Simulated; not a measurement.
Molecular dynamics on a 2×2×2 supercell (16 atoms) of SnGe (zincblende), relaxed with r2SCAN. Forces come from PBEsol in a plane-wave code: a Nosé-Hoover thermostat at fixed volume, 1000 K, steps of 1.5 fs. Classical nuclei, no spin polarisation; a few dozen steps show the first response, not equilibrium. The structure comes from a prototype and may be hypothetical.

```yaml
crystal:
  lattice:
    - [0.0, 6.131178398, 6.131178398]
    - [6.131178398, 0.0, 6.131178398]
    - [6.131178398, 6.131178398, 0.0]
  atoms:
    - { symbol: Sn, position: [0.0, 0.0, 0.0] }
    - { symbol: Ge, position: [0.125, 0.125, 0.125] }
    - { symbol: Sn, position: [0.0, 0.0, 0.5] }
    - { symbol: Ge, position: [0.125, 0.125, 0.625] }
    - { symbol: Sn, position: [0.0, 0.5, 0.0] }
    - { symbol: Ge, position: [0.125, 0.625, 0.125] }
    - { symbol: Sn, position: [0.0, 0.5, 0.5] }
    - { symbol: Ge, position: [0.125, 0.625, 0.625] }
    - { symbol: Sn, position: [0.5, 0.0, 0.0] }
    - { symbol: Ge, position: [0.625, 0.125, 0.125] }
    - { symbol: Sn, position: [0.5, 0.0, 0.5] }
    - { symbol: Ge, position: [0.625, 0.125, 0.625] }
    - { symbol: Sn, position: [0.5, 0.5, 0.0] }
    - { symbol: Ge, position: [0.625, 0.625, 0.125] }
    - { symbol: Sn, position: [0.5, 0.5, 0.5] }
    - { symbol: Ge, position: [0.625, 0.625, 0.625] }
kpoints:
  mp_grid: { grid: [2, 2, 2] }
hamiltonian:
  xc: pbesol
scf:
  occupations: { method: fermi_dirac, width: 0.086 }
md:
  ensemble: nvt_nose_hoover
  temperature: 1000
  timestep: 1.5
  n_steps: 20
  initial_velocities: maxwell_boltzmann
  seed: 7921
```

Run as `dft run input.yaml --threads 4 --pin off --max-ram 3686MiB --backend cpu --events-out ev --progress --plain --runs-dir out`. Wall time 2.1 min on 4 threads of Arm Neoverse V1, with other jobs on the host, load about 1.4 per core; peak host memory 1.9 GiB.

```tsv
step	t (fs)	T (K)	free energy F from step 0 (meV/atom)	kinetic energy (meV/atom)	largest force (eV/Å)
0	0	1000	0.0	121.2	0.00
1	1.5	998	0.3	120.9	0.14
2	3	991	1.1	120.1	0.27
3	4.5	980	2.4	118.8	0.41
4	6	965	4.2	116.9	0.56
5	7.5	946	6.6	114.6	0.70
6	9	922	9.4	111.8	0.84
7	10.5	895	12.7	108.5	0.99
8	12	865	16.4	104.8	1.13
9	13.5	832	20.5	100.8	1.27
10	15	796	24.8	96.5	1.41
11	16.5	758	29.4	91.9	1.55
12	18	719	34.2	87.2	1.68
13	19.5	680	39.1	82.4	1.80
14	21	640	44.0	77.5	1.92
15	22.5	600	48.9	72.7	2.03
16	24	561	53.6	68.0	2.13
17	25.5	525	58.2	63.6	2.22
18	27	490	62.5	59.4	2.30
19	28.5	458	66.4	55.5	2.37
20	30	429	70.0	52.0	2.42
```

The temperature goes from 1000 K to 429 K in 30 fs. The thermostat hasn't had time to restore it. The atoms start on their lattice sites with kinetic energy alone, so much of it first passes into potential energy. By the last step the atoms have moved 0.13 Å in the root mean square, the drift of the whole cell taken out, 0.22 Å at most.

Positions (Å) and forces (eV/Å) at step 20:
```
Sn  -0.014  -0.181  -0.024     0.497   1.571  -0.016
Ge   1.472   1.482   1.560     0.238  -0.155  -0.042
Sn   3.052   3.051   0.037    -0.301   0.040  -0.276
Ge   4.525   4.755   1.474    -0.546  -1.174   0.997
Sn   3.072  -0.119   3.080     0.046   0.752  -0.035
Ge   4.699   1.489   4.600    -0.349   0.180  -0.451
Sn   6.185   3.184   3.018    -1.300  -1.538  -1.290
Ge   7.528   4.565   4.501     1.275   0.874   1.698
Sn   0.010   3.123   3.113     0.358   0.131  -0.846
Ge   1.589   4.624   4.621    -0.210  -0.652  -0.082
Sn   3.017   6.171   3.182     1.201   0.481  -0.064
Ge   4.796   7.727   4.662    -2.144   0.781  -0.815
Sn   3.087   3.088   6.082     0.029  -1.120   0.221
Ge   4.584   4.579   7.585     0.225   0.122   0.427
Sn   6.048   6.231   6.100     1.267  -1.582   0.917
Ge   7.706   7.530   7.681    -0.286   1.287  -0.343
```
